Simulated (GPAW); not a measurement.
The system is ZnP.

```
CELL_PARAMETERS angstrom
3.41939 0.00000 0.00000
0.00000 3.41939 0.00000
0.00000 0.00000 3.41939
ATOMIC_POSITIONS crystal
Zn 0.00000 0.00000 0.00000
P 0.50000 0.50000 0.50000
```

The cell was built by a generator and needn't be a form met in nature.

Base run:

- Program: GPAW 26.7.0
- Functional: revPBE
- Potentials or basis: the program's PAW data sets (release 1.2.1) made for this functional
- Cutoff: 600 eV
- Basis: pw
- k mesh: 8 × 8 × 8
- Occupations: fermi-dirac, width 0.05 eV
- Spin: no spin polarisation

Its results: pressure -10.7 GPa.

Task: After a change of settings the same cell gave: pressure -16.3 GPa. Which change was it?
A. functional from revPBE to LDA
B. functional from revPBE to PBEsol; potentials or basis from the program's PAW data sets (release 1.2.1) made for this functional to PAW data sets generated in the run's folder for this functional
C. functional from revPBE to PBE; potentials or basis from the program's PAW data sets (release 1.2.1) made for this functional to GPAW PAW data sets (gpaw-data 1.2.1)
D. functional from revPBE to RPBE

Result: A.

LDA binds more tightly than revPBE, so the same cell stands under less pressure.

Run times: 7 timed runs behind this (inputs of 2 atoms) needed 25 to 79 s of wall time each (median 26 s), on one thread of Intel Xeon Platinum 8259CL (Skylake/Cascade Lake). Among them: PBE band structure, 25 s; revPBE band structure, 26 s; RPBE band structure, 26 s; PBEsol band structure, 29 s. This isn't a like-for-like benchmark. The hosts were shared with other jobs.
